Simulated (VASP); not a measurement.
# Al4O5 (a cell with a defect) in VASP: single point with PBE

Aim: the single point of Al4O5 (a cell with a defect) with PBE.

Program: VASP 6.6.1. These are calculated values, not measurements. Logs are shortened: lines on timing, memory, paths and dates and some standing lists are left out, and cuts for length are marked.

## 1. The structure

The cell holds a defect, 9 atoms: a = 4.466 Å, b = 4.578 Å, c = 4.671 Å, α = 115.37°, β = 114.92°, γ = 60.18°.

The cell was built by a generator and needn't be a form met in nature.

## 2. Single point, PBE, collinear spin, twin_end start

INCAR

```
PREC     = Accurate       # precision mode
ENCUT    = 520            # plane-wave cutoff, eV
EDIFF    = 1E-6           # SCF threshold, eV
ISMEAR   = -1             # smearing method
SIGMA    = 0.0181         # smearing width, eV
LREAL    = F              # projectors in reciprocal space
LASPH    = T              # aspherical terms in the spheres
NELM     = 150            # most SCF steps
ALGO     = Normal         # electronic algorithm
ISIF     = 2              # what is computed and relaxed
LWAVE    = F              # write WAVECAR
LCHARG   = F              # write CHGCAR
ISPIN    = 2              # spin polarisation
MAGMOM   = -0.04 -0.05 -0.02 -0.04 -0.04 0 -0.01 -0.02 -0.01 # initial moments
LORBIT   = 11             # projections on sites
GGA      = PE             # functional
NBANDS   = 35             # bands
NELECT   = 41.0
```

KPOINTS

```
regular mesh
0
Gamma
  5 5 5
```

POSCAR

```
Al4O5
1.0
    2.2112880000      3.8766150000      0.1528310000
   -2.3235350000      3.9414210000      0.1473830000
    0.0423710000     -2.4483430000      3.9778000000
O Al
5 4
Direct
    0.5508810000      0.9409690000      0.7322700000
    0.2419510000      0.5430800000      0.7851060000
    0.5004030000      0.0131220000      0.2291440000
    0.7877270000      0.3904130000      0.2574310000
    0.0726530000      0.7395680000      0.2619140000
    0.3743370000      0.3534980000      0.0823600000
    0.1577550000      0.1683360000      0.4690830000
    0.6785090000      0.6342730000      0.9770920000
    0.8656220000      0.8336890000      0.5832810000
```

Potentials or basis: VASP PAW PBE potentials, release 64 (O, Al).

Launch:

```
cat potpaw_PBE.64/O/POTCAR potpaw_PBE.64/Al/POTCAR > POTCAR
mpirun -np 1 vasp_std > vasp.out
```

OUTCAR:

```text
PREC = Accurate
   ENCUT = 520
   EDIFF = 1E-6
   ISMEAR = -1
   LREAL = F
   LASPH = T
   NELM = 150
   ISIF = 2
   ISPIN = 2
   LORBIT = 11
   GGA = PE
   NELECT = 41.0

 ion  position               nearest neighbor table
   1  0.551  0.941  0.732-   9 1.60   7 1.77   8 1.91   6 1.95
   2  0.242  0.543  0.785-   6 1.69   9 1.73   7 1.81   8 1.95
   3  0.500  0.013  0.229-   8 1.64   6 1.71   9 1.91   7 1.95
   4  0.788  0.390  0.257-   7 1.60   6 1.74   8 1.84   9 2.04
   5  0.073  0.740  0.262-   6 1.72   8 1.85   9 1.87   7 1.93
   6  0.374  0.353  0.082-   2 1.69   3 1.71   5 1.72   4 1.74   1 1.95   7 2.50   8 2.57   8 2.61
                             8 2.77   7 2.92   7 3.04   7 3.20   9 3.21   9 3.22   9 3.25   9 3.34
   7  0.158  0.168  0.469-   4 1.60   1 1.77   2 1.81   5 1.93   3 1.95   6 2.50   9 2.55   9 2.66
                             9 2.76   6 2.92   6 3.04   8 3.15   8 3.19   6 3.20   8 3.27
   8  0.679  0.634  0.977-   3 1.64   4 1.84   5 1.85   1 1.91   2 1.95   9 2.47   6 2.57   6 2.61
                             6 2.77   9 2.90   9 3.15   7 3.15   9 3.16   7 3.19   7 3.27
   9  0.866  0.834  0.583-   1 1.60   2 1.73   5 1.87   3 1.91   4 2.04   8 2.47   7 2.55   7 2.66
                             7 2.76   8 2.90   8 3.15   8 3.16   6 3.21   6 3.22   6 3.25   6 3.34

  LATTYP: Found a triclinic cell.
 ALAT       =    12.1266648263
 B/A-ratio  =     0.3739931281
 C/A-ratio  =     0.3851915572
 COS(alpha) =     0.0175826261
 COS(beta)  =     0.2431714449
 COS(gamma) =     0.9325366043

  Lattice vectors:

 A1 = ( -11.3233050000,  -1.2986600000,  -4.1415270000)
 A2 = (  -4.5348230000,   0.0648060000,  -0.0054480000)
 A3 = (  -0.0423710000,   2.4483430000,  -3.9778000000)

Analysis of symmetry for initial positions (statically):
=====================================================================
 Subroutine PRICEL returns:
 Original cell was already a primitive cell.

 Routine SETGRP: Setting up the symmetry group for a
 triclinic supercell.

 Subroutine GETGRP returns: Found  1 space group operations
 (whereof  1 operations were pure point group operations)
 out of a pool of  2 trial point group operations.

The static configuration has the point symmetry C_1 .

Analysis of symmetry for dynamics (positions and initial velocities):
=====================================================================
 Subroutine PRICEL returns:
 Original cell was already a primitive cell.

 Routine SETGRP: Setting up the symmetry group for a
 triclinic supercell.

 Subroutine GETGRP returns: Found  1 space group operations
 (whereof  1 operations were pure point group operations)
 out of a pool of  2 trial point group operations.

The dynamic configuration has the point symmetry C_1 .

Analysis of structural, dynamic, and magnetic symmetry:
=====================================================================
 Subroutine PRICEL returns:
 Original cell was already a primitive cell.

 Routine SETGRP: Setting up the symmetry group for a
 triclinic supercell.

 Subroutine GETGRP returns: Found  1 space group operations
 (whereof  1 operations were pure point group operations)
 out of a pool of  2 trial point group operations.

The overall configuration has the point symmetry C_1 .

 Subroutine INISYM returns: Found  1 space group operations
 (whereof  1 operations are pure point group operations),
 and found     1 'primitive' translations

----------------------------------------------------------------------------------------

                                     Primitive cell

  volume of cell :      72.1649

  direct lattice vectors                    reciprocal lattice vectors
     2.211288000  3.876615000  0.152831000     0.222255381  0.128162130  0.076516585
    -2.323535000  3.941421000  0.147383000    -0.218868043  0.121798694  0.077298667
     0.042371000 -2.448343000  3.977800000    -0.000429907 -0.009436926  0.245591378

  length of vectors
     4.465567802  4.577699875  4.671088908     0.267727051  0.262132078  0.245772996

  position of ions in fractional coordinates (direct lattice)
     0.550881000  0.940969000  0.732270000
     0.241951000  0.543080000  0.785106000
     0.500403000  0.013122000  0.229144000
     0.787727000  0.390413000  0.257431000
     0.072653000  0.739568000  0.261914000
     0.374337000  0.353498000  0.082360000
[... 81 lines left out ...]
   ISPIN  =      2    spin polarized calculation?
   LNONCOLLINEAR =      F non collinear calculations
   LSORBIT =      F    spin-orbit coupling
   LASPH  =      T    aspherical Exc in radial PAW
   ENCUT  =  520.0 eV  38.22 Ry    6.18 a.u.   8.30  8.51  8.69*2*pi/ulx,y,z
   NELM   =    150;   NELMIN=  2; NELMDL= -5     # of ELM steps
   EDIFF  = 0.1E-05   stopping-criterion for ELM
   LREAL  =      F    real-space projection
   EDIFFG = 0.1E-04   stopping-criterion for IOM
   NSW    =      0    number of steps for IOM
   IBRION =     -1    ionic relax: 0-MD 1-quasi-New 2-CG
   NFREE  =      0    steps in history (QN), initial steepest desc. (CG)
   ISIF   =      2    stress and relaxation
   ISYM   =      2    0-nonsym 1-usesym 2-fastsym
   POTIM  = 0.5000    time-step for ionic-motion
   TEBEG  =    0.0;   TEEND  =   0.0 temperature during run
   PSTRESS=    0.0 pullay stress
   NELECT =      41.0000    total number of electrons
   NUPDOWN=      -1.0000    fix difference up-down
   EMIN   =  10.00;   EMAX   =-10.00  energy-range for DOS
   EFERMI =   0.00;   METHOD = LEGACY
   ISMEAR =    -1;   SIGMA  =   0.02  broadening in eV -4-tet -1-fermi 0-gaus
   EFERMI_NEDOS =   21; number of points for ismear=-14 and -15
   IALGO  =     38    algorithm
   IMIX   =      4    mixing-type and parameters
     AMIX     =   0.40;   BMIX     =  1.00
     AMIX_MAG =   1.60;   BMIX_MAG =  1.00
  volume/ion in A,a.u.               =       8.02        54.11
  Fermi-wavevector in a.u.,A,eV,Ry     =   1.355900  2.562279 25.013817  1.838464
  Thomas-Fermi vector in A             =   2.482948
   LORBIT       =     11    0 simple, 1 ext, 2 COOP (PROOUT), +10 PAW based schemes
   GGA     = PE    functional components
   LHFCALC =     F    Hartree Fock is set to
   AEXX    =    0.0000 exact exchange contribution
   IVDW    =     0    specifies the selected vdW correction
   LEPSILON=     F    determine dielectric tensor
   LRPA    =     F    only Hartree local field effects (RPA)
 spin polarized calculation
  energy-cutoff  :      520.00
  volume of cell :       72.16
 maximum number of plane-waves:      1962
 NGX is ok and might be reduce to    36
   NGX = 17   NGY = 17   NGZ = 17

 number of electron      41.0000002 magnetization       0.0028207

 number of electron      41.0000002 magnetization      -0.0020194

 Free energy of the ion-electron system (eV)
  ---------------------------------------------------
  ext. energy  EPLUGINS =         0.00000000
  ---------------------------------------------------
  free energy    TOTEN  =       -68.45895183 eV

  energy without entropy =      -68.45713116  energy(sigma->0) =      -68.45804149

 E-fermi :  10.0721     XC(G=0): -11.8650

 val. band max:       10.0364505156   @ k =  -0.2000   0.4000   0.2000
 cond. band min:      10.0827480360   @ k =  -0.0000   0.4000   0.2000
 fundamental gap:      0.0462975205
 Fermi energy:        10.0721153887

 spin component 1

 k-point     1 :       0.0000    0.0000    0.0000
  band No.  band energies     occupation
      1     -12.8462      1.00000
      2     -10.3735      1.00000
      3     -10.1278      1.00000
      4      -9.5963      1.00000
      5      -8.9781      1.00000
      6      -0.0469      1.00000
[... 829 lines left out ...]
     31      22.0631      0.00000
     32      22.9431      0.00000

 [... further k-points ...]

 spin component 2

 k-point     1 :       0.0000    0.0000    0.0000
  band No.  band energies     occupation
      1     -12.8463      1.00000
      2     -10.3736      1.00000
      3     -10.1279      1.00000
      4      -9.5965      1.00000
      5      -8.9782      1.00000
      6      -0.0470      1.00000
[... 829 lines left out ...]
     31      22.0628      0.00000
     32      22.9427      0.00000

 [... further k-points ...]

 [bands above 32 left out]

------------------------ aborting loop because EDIFF is reached ----------------------------------------

  FORCE on cell =-STRESS in cart. coord.  units (eV):
  Direction    XX          YY          ZZ          XY          YZ          ZX
  --------------------------------------------------------------------------------------
  -------------------------------------------------------------------------------------
  Total       23.1535960     14.2535451     17.5814350      3.6849974     -7.2443414      2.8498514
  in kB      514.0475051    316.4518935    390.3364655     81.8129378   -160.8361656     63.2713383
  external PRESSURE =     406.9452881 kB  Pullay stress =       0.0000000 kB

 VOLUME and BASIS-vectors are now :
 -----------------------------------------------------------------------------
  energy-cutoff  :      520.00
  volume of cell :       72.16
      direct lattice vectors                 reciprocal lattice vectors
     2.211288000  3.876615000  0.152831000     0.222255381  0.128162130  0.076516585
    -2.323535000  3.941421000  0.147383000    -0.218868043  0.121798694  0.077298667
     0.042371000 -2.448343000  3.977800000    -0.000429907 -0.009436926  0.245591378

 POSITION                                       TOTAL-FORCE (eV/Angst)
 -----------------------------------------------------------------------------------
     -0.93719      4.05146      3.13570        -1.412336     -4.068647      2.689355
     -0.69358      1.15625      3.24001        -0.027652      2.907657     -1.902214
      1.08575      1.43057      0.98990        -5.531221     -3.045598      4.333542
      0.84566      3.96222      1.20194        -3.593713      1.220816     -1.557954
     -1.54666      2.55534      1.16194         0.343314      0.218545      2.097856
      0.00989      2.64280      0.43692         2.145856     -1.024542      1.475377
     -0.02242      0.12656      1.91484         5.661422     -0.745778     -0.953094
      0.06802      2.73800      4.08385         1.065680      0.321922     -3.880574
      0.00175      5.21353      2.57534         1.348649      4.215626     -2.302293
 -----------------------------------------------------------------------------------
    total drift:                               -0.000107      0.000353     -0.000725

  FREE ENERGIE OF THE ION-ELECTRON SYSTEM (eV)
  ---------------------------------------------------
  free  energy   TOTEN  =       -68.4589518253 eV

  energy  without entropy=      -68.4571311568  energy(sigma->0) =      -68.45804149

 total charge

# of ion       s       p       d       tot
------------------------------------------
    1        1.570   3.741   0.000   5.312
    2        1.568   3.726   0.000   5.294
    3        1.569   3.754   0.000   5.323
    4        1.569   3.746   0.000   5.315
    5        1.563   3.674   0.000   5.238
    6        0.361   0.521   0.000   0.882
    7        0.348   0.492   0.000   0.840
    8        0.348   0.451   0.000   0.799
    9        0.359   0.483   0.000   0.842
--------------------------------------------------
tot          9.255  20.589   0.000  29.844

 magnetization (x)

# of ion       s       p       d       tot
------------------------------------------
    1       -0.000  -0.000   0.000  -0.000
    2       -0.000  -0.000   0.000  -0.000
    3       -0.000  -0.000   0.000  -0.000
    4       -0.000  -0.000   0.000  -0.000
    5       -0.000  -0.000   0.000  -0.000
    6       -0.000  -0.000   0.000  -0.000
    7       -0.000  -0.000   0.000  -0.000
    8       -0.000  -0.000   0.000  -0.000
    9       -0.000  -0.000   0.000  -0.000
--------------------------------------------------
tot         -0.000  -0.001   0.000  -0.001
```

It took 6.6 min on 1 thread of Intel Xeon Platinum 8488C (Sapphire Rapids), shared host; peak memory 0.37 GiB.

Results:

* Free energy: -68.4590 eV
* Largest force: 7.658 eV/Å
* Band gap on the k mesh: none (metal or under the smearing width)
* Net moment: 0.00 μB per cell
* Valence electrons inside the program's atomic spheres: O 5.31, 5.29, 5.32, 5.24; Al 0.88, 0.84, 0.80

Forces in eV/Å, atoms in the order of the input:
```
O   -1.412 -4.069  2.689
O   -0.028  2.908 -1.902
O   -5.531 -3.046  4.334
O   -3.594  1.221 -1.558
O    0.343  0.219  2.098
Al   2.146 -1.025  1.475
Al   5.661 -0.746 -0.953
Al   1.066  0.322 -3.881
Al   1.349  4.216 -2.302
```

Caveat: the cell carries a net charge on a neutralising background, which shifts energy and pressure; the cell is charged against a uniform background, so pressure and absolute levels hang on convention; the pressure on the cell as given is tens of GPa.
